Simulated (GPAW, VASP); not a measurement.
Given: the input of a run of VASP 6.6.1 on VSe. The cell comes from a database or a generator and needn't be the stable form of this composition.

Contents of INCAR:

```
SYSTEM = VSe
PREC     = Accurate       ! precision mode
ENCUT    = 520            ! plane-wave cutoff, eV
EDIFF    = 1E-6           ! SCF threshold, eV
ISMEAR   = 0              ! smearing method
SIGMA    = 0.05           ! smearing width, eV
LREAL    = .False.        ! projectors in reciprocal space
LASPH    = .True.         ! aspherical terms in the spheres
NELM     = 100            ! most SCF steps
ALGO     = Normal         ! electronic algorithm
ISIF     = 2              ! what is computed and relaxed
LWAVE    = .False.        ! write WAVECAR
LCHARG   = .True.         ! write CHGCAR
ISPIN    = 2              ! spin polarisation
MAGMOM   = 2 -1 0 0       ! initial moments
LORBIT   = 11             ! projections on sites
LMAXMIX  = 4              ! l up to which the mixer works
LDAU     = .True.         ! DFT+U
LDAUTYPE = 2            
LDAUL    = 2 -1           ! shell
LDAUU    = 2 0            ! U, eV
LDAUJ    = 0 0          
LDAUPRINT= 1            
GGA      = PE             ! functional
LELF     = .True.         ! ELF
LVHAR    = .True.
```

Contents of KPOINTS:

```
regular mesh
0
Gamma
  4 4 6
  0 0 0
```

POSCAR

```
VSe
1.0
    3.3195141700      3.3195141700      0.0000000000
   -3.3195141700      3.3195141700      0.0000000000
    0.0000000000      0.0000000000      3.3195141700
V Se
2 2
Direct
    0.0000000000      0.0000000000      0.0000000000
    0.5000000000      0.5000000000      0.0000000000
    0.5000000000      0.0000000000      0.5000000000
    0.0000000000      0.5000000000      0.5000000000
```

Potentials or basis: VASP PAW PBE potentials, release 64 (V_sv, Se).

Command:

```sh
$ cat potpaw_PBE.64/V_sv/POTCAR potpaw_PBE.64/Se/POTCAR > POTCAR
$ mpirun -np 1 vasp_std > vasp.out
```

What does the same run look like in GPAW 26.7.0 (ASE script)? Potentials or basis there: GPAW PAW data sets (gpaw-data 1.2.1), cutoff 600 eV.

As run (cutoffs and basis follow the program's own potentials, and thresholds, step limits or extra output files can differ):

File run.py:

```python
from ase.dft.bandgap import bandgap
from ase.io import read, write
from ase.units import GPa
from gpaw import GPAW, PW

atoms = read('POSCAR')
atoms.set_initial_magnetic_moments([2.0, -1.0, 0.0, 0.0])

calc = GPAW(mode=PW(600),
            xc='PBE',
            kpts={'size': (4, 4, 6), 'gamma': True},
            occupations={'name': 'methfessel-paxton', 'order': 0, 'width': 0.05},
            setups={'V': ':d,2.0'},
            nbands=35,
            convergence={'density': 1e-05, 'energy': 1e-05},
            maxiter=150,
            txt='gpaw.txt')
atoms.calc = calc
energy = atoms.get_potential_energy()
forces = atoms.get_forces()
stress = atoms.get_stress()
calc.write('gs.gpw')
write('result.traj', atoms)
print(f'Energy: {energy:.6f} eV')
print('Forces (eV/A):')
print(forces.round(4))
print('Stress (GPa):', (stress / GPa).round(3))
print('Moments:', calc.get_magnetic_moments().round(3))
print('Fermi level:', round(calc.get_fermi_level(), 4), 'eV')
print(f'Gap: {bandgap(calc)[0]:.4f} eV, direct: {bandgap(calc, direct=True)[0]:.4f} eV')
```

The input POSCAR:

```
VSe
1.0
    3.3195141700      3.3195141700      0.0000000000
   -3.3195141700      3.3195141700      0.0000000000
    0.0000000000      0.0000000000      3.3195141700
V Se
2 2
Direct
    0.0000000000      0.0000000000      0.0000000000
    0.5000000000      0.5000000000      0.0000000000
    0.5000000000      0.0000000000      0.5000000000
    0.0000000000      0.5000000000      0.5000000000
```

Potentials or basis: GPAW PAW data sets (gpaw-data 1.2.1), pw.

The run is started by

```bash
$ OMP_NUM_THREADS=1 python run.py
```

Both were run:

|  | VASP | GPAW |
| --- | --- | --- |
| Pressure | -4.2 GPa | -3.1 GPa |
| Net moment | 0.00 μB per cell | 0.00 μB per cell |

The magnetic state is the one that the start led to; the real crystal's order can differ.

How U acts hangs on each program's projectors.

Pressure is positive in compression.

Wall times: PBE+U single point in GPAW, 4.9 min on one thread of Intel Xeon at 2.5 GHz (Skylake/Cascade Lake). The times give a sense of scale, and aren't a controlled comparison. The hosts were shared with other jobs.
